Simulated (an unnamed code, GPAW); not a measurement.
GeBrCl: PBE in single-zeta orbitals, run from Python

These are simulated results from GPAW 26.7.0, not measurements. The cell was built from a prototype and was relaxed with r2SCAN in plane waves (unnamed code). It may be hypothetical. It is a single sheet, repeated along a and b, with vacuum along c. All runs are without spin polarisation.

The sheet's in-plane cell has a = 3.962 Å, b = 3.962 Å (γ = 120.0°), and its outermost atoms lie 3.07 Å apart along the normal. Ge is surrounded by 3 Cl at 2.70 Å and 3 Br at 2.82 Å; Cl is surrounded by 3 Ge at 2.70 Å; Br is surrounded by 3 Ge at 2.82 Å.

The basis is minimal: single zeta, one radial function for each shell that the log's basis lists. It describes the filled bands fairly and the empty ones poorly.

The script, run.py:

```python
import json
from ase import Atoms
from gpaw import GPAW, PW, FermiDirac

atoms = Atoms(['Ge', 'Cl', 'Br'],
              cell=[[3.96219548, 0.0, 0.0], [-1.98109774, 3.43136194, 0.0], [0.0, 0.0, 29.27131018]],
              scaled_positions=[[0.0, 0.0, 0.309889289], [0.333333333, 0.666666667, 0.35868871], [0.666666667, 0.333333333, 0.253826903]],
              pbc=True)
calc = GPAW(mode='lcao', basis='sz(dzp)', h=0.2, xc='PBE', kpts={'size': (6, 6, 1), 'gamma': True},
            occupations=FermiDirac(0.02), maxiter=100, legacy_gpaw=True, txt='gpaw.txt')
atoms.calc = calc
res = {'energy': atoms.get_potential_energy(force_consistent=True)}
res['electrons'] = calc.get_number_of_electrons()
res['k'] = calc.get_ibz_k_points().tolist()
res['levels'] = [calc.get_eigenvalues(kpt=i).tolist() for i in range(len(res['k']))]
points = [[0.0, 0.0, 0.0], [0.5, 0.0, 0.0], [0.333333, 0.333333, 0.0], [0.145833, 0.145833, 0.0], [0.05, 0.0, 0.0]]
bands = calc.fixed_density(kpts=points, symmetry='off', txt='bands.txt')
res['points'] = [bands.get_eigenvalues(kpt=i).tolist() for i in range(len(points))]
json.dump(res, open('results.json', 'w'))
print('free energy (eV):', round(res['energy'], 5))
```

Command: `python run.py`.

The log gpaw.txt, trimmed of paths, versions and times, then the last line on the terminal. An iter line gives the energy in eV and the logarithms of the changes of orbitals (plane waves alone) and density (c: converged):

```
___ ___ ___ _ _ _
 |   |   |_  | | | |

 | | | | | . | | | |

 |__ |  _|___|_____|  26.7.0
 |___|_|

Input parameters:
  basis: sz(dzp)
  h: 0.2
  kpts: {gamma: True,
         size: (6, 6, 1)}
  maxiter: 100
  mode: lcao
  occupations: {fixmagmom: False,
                name: fermi-dirac,
                width: 0.02}
  xc: PBE

System changes: positions, numbers, cell, pbc, initial_charges, initial_magmoms

Initialize ...

species:
  Ge:
    name:    Germanium
    Z:       32.0
    valence: 4
    core:    28
    charge:  0.0  # [|e|]
    compensation charges:
      type: gauss
      rc: 0.32  # [Å]
      lmax: 2
    cutoffs:
      filter: 1.77  # [Å]
      core: 3.42  # [Å]
    projectors
    | kind |    occ | energy [eV] | rcut [Å] |

    |------|--------|-------------|----------|

    |   4s |  2.000 |     -11.726 |    1.005 |

    |   4p |  2.000 |      -3.896 |    1.005 |

    |    s |        |      15.485 |    1.005 |

    |    p |        |      23.315 |    1.005 |

    |    d |        |       0.000 |    1.005 |

    LCAO basis set for Ge:
      Name: sz(dzp)
      Number of radial functions: 2
      Number of spherical harmonics: 4
        l=0, rc=6.6406 Bohr: 4s-sz confined orbital
        l=1, rc=8.9688 Bohr: 4p-sz confined orbital
      Number of RI-basis functions 0

  Cl:
    name:    Chlorine
    Z:       17.0
    valence: 7
    core:    10
    charge:  0.0  # [|e|]
    compensation charges:
      type: gauss
      rc: 0.25  # [Å]
      lmax: 2
    cutoffs:
      filter: 1.40  # [Å]
      core: 1.49  # [Å]
    projectors
    | kind |    occ | energy [eV] | rcut [Å] |

    |------|--------|-------------|----------|

    |   3s |  2.000 |     -20.689 |    0.794 |

    |   3p |  5.000 |      -8.594 |    0.794 |

    |    s |        |       6.523 |    0.794 |

    |    p |        |      18.617 |    0.794 |

    |    d |        |       0.000 |    0.794 |

    LCAO basis set for Cl:
      Name: sz(dzp)
      Number of radial functions: 2
      Number of spherical harmonics: 4
        l=0, rc=5.1719 Bohr: 3s-sz confined orbital
        l=1, rc=6.2656 Bohr: 3p-sz confined orbital
      Number of RI-basis functions 0

  Br:
    name:    Bromine
    Z:       35.0
    valence: 7
    core:    28
    charge:  0.0  # [|e|]
    compensation charges:
      type: gauss
      rc: 0.35  # [Å]
      lmax: 2
    cutoffs:
      filter: 1.98  # [Å]
      core: 2.38  # [Å]
    projectors
    | kind |    occ | energy [eV] | rcut [Å] |

    |------|--------|-------------|----------|

    |   4s |  2.000 |     -20.121 |    1.111 |

    |   4p |  5.000 |      -7.861 |    1.111 |

    |    s |        |       7.091 |    1.111 |

    |    p |        |      19.351 |    1.111 |

    |    d |        |       0.000 |    1.111 |

    LCAO basis set for Br:
      Name: sz(dzp)
      Number of radial functions: 2
      Number of spherical harmonics: 4
        l=0, rc=5.3594 Bohr: 4s-sz confined orbital
        l=1, rc=6.8125 Bohr: 4p-sz confined orbital
      Number of RI-basis functions 0

Reference energy: -140554.834977  # eV

Spin-paired calculation

Convergence criteria:
 Maximum [total energy] change in last 3 cyles: 0.0005 eV / valence electron
 Maximum integral of absolute [dens]ity change: 0.0001 electrons / valence electron
 Maximum integral of absolute [eigenst]ate change: 4e-08 eV^2 / valence electron
 Maximum number of scf [iter]ations: 100
 (Square brackets indicate name in SCF output, whereas a 'c' in
 the SCF output indicates the quantity has converged.)

Symmetries present (total): 6

  ( 1  1  0)  ( 1  0  0)  ( 0  1  0)  ( 0 -1  0)  (-1  0  0)  (-1 -1  0)
  ( 0 -1  0)  ( 0  1  0)  (-1 -1  0)  (-1  0  0)  ( 1  1  0)  ( 1  0  0)
  ( 0  0  1)  ( 0  0  1)  ( 0  0  1)  ( 0  0  1)  ( 0  0  1)  ( 0  0  1)

36 k-points: 6 x 6 x 1 Monkhorst-Pack grid + [1/12,1/12,0.000000]
7 k-points in the irreducible part of the Brillouin zone
       k-points in crystal coordinates                weights
   0:     0.00000000    0.00000000    0.00000000          1/36
   1:     0.16666667    0.00000000    0.00000000          6/36
   2:     0.33333333   -0.16666667    0.00000000          6/36
   3:     0.33333333    0.00000000    0.00000000          6/36
   4:     0.33333333    0.33333333    0.00000000          2/36
   5:     0.50000000    0.33333333    0.00000000         12/36
   6:     0.50000000    0.50000000    0.00000000          3/36

Wave functions: LCAO
  Diagonalizer: Serial LAPACK
  Atomic Correction: dense with blas
  Data-type: complex

Occupation numbers: Fermi-Dirac:
  width: 0.0200  # eV

Eigensolver
   LCAO using direct dense diagonalizer

Densities:
  Coarse grid: 16*16*148 grid
  Fine grid: 32*32*296 grid
  Total Charge: 0.000000

Density mixing:
  Method: separate
  Backend: msr1
  Linear mixing parameter: 0.05
  old densities: 10
  Width of damping distribution: 1.1
  Damping of long wavelength oscillations: 20

Hamiltonian:
  XC and Coulomb potentials evaluated on a 32*32*296 grid
  Using the PBE Exchange-Correlation functional
  Interpolation: tri-quintic (5. degree polynomial)
  Poisson solver: FastPoissonSolver using
    Stencil: 8*3+1=25 point O(h^6) finite-difference Laplacian
    FFT axes: [np.int64(0), np.int64(1), np.int64(2)]
    FST axes: []

XC parameters: PBE with 2 nearest neighbor stencil

Total number of cores used: 1

Number of atoms: 3
Number of atomic orbitals: 12
Number of bands in calculation: 12
Number of valence electrons: 18
Bands to converge: occupied
Positions:
   0 Ge     0.000000    0.000000    9.070865    ( 0.0000,  0.0000,  0.0000)
   1 Cl    -0.000000    2.287575   10.499288    ( 0.0000,  0.0000,  0.0000)
   2 Br     1.981098    1.143787    7.429846    ( 0.0000,  0.0000,  0.0000)

Unit cell:
           periodic     x           y           z      points  spacing
  1. axis:    yes    3.962195    0.000000    0.000000    16     0.2145
  2. axis:    yes   -1.981098    3.431362    0.000000    16     0.2145
  3. axis:    yes    0.000000    0.000000   29.271310   148     0.1978

  Lengths:   3.962195   3.962195  29.271310
  Angles:   90.000000  90.000000 120.000000

Effective grid spacing dv^(1/3) = 0.2190

iter:   1    -8.714887        c
iter:   2    -8.595140        c -1.15
iter:   3    -8.140379        c -1.20
iter:   4    -8.132465        c -1.93
iter:   5    -8.130359        c -2.17
iter:   6    -8.129070c       c -2.52
iter:   7    -8.129036c       c -3.24
iter:   8    -8.129031c       c -3.58
iter:   9    -8.129030c       c -4.18c

Converged after 9 iterations.

Energy contributions relative to reference atoms: (reference = -140554.834977)

Kinetic:        +44.404954
Potential:      -41.305855
External:        +0.000000
XC:             -11.480825
Entropy (-ST):   -0.000000
Local:           +0.252696
SIC:             +0.000000
--------------------------
Free energy:     -8.129030
Extrapolated:    -8.129030

Showing only first 2 kpts
 Kpt  Band  Eigenvalues  Occupancy
  0     7     -5.87484    2.00000
  0     8     -5.23353    2.00000
  0     9     -2.42652    0.00000
  0    10     -1.12240    0.00000

  1     7     -5.92246    2.00000
  1     8     -4.86250    2.00000
  1     9     -1.78830    0.00000
  1    10     -0.93162    0.00000

Fermi level: -2.83282

Gap: 2.330 eV
Transition (v -> c):
  (s=0, k=4, n=8, [0.33, 0.33, 0.00]) -> (s=0, k=0, n=9, [0.00, 0.00, 0.00])
Direct/indirect transitions are different
Direct gap: 2.807 eV
Transition at: (s=0, k=0, n=8, [0.00, 0.00, 0.00])

free energy (eV): -8.12903
```

The gap in the log is over the mesh alone; results.json adds the listed points. PBE in single-zeta orbitals gives a gap of 2.33 eV. On the same cell, plane-wave PBE (unnamed code, 12×12×1 k points and the special points) gives a gap of 2.54 eV and r2SCAN a gap of 2.86 eV; on shared hosts these took about 18 and 52 core-seconds on the 3-atom cell. Semilocal gaps usually lie below measured ones.

The runs are scalar-relativistic, without spin-orbit coupling.
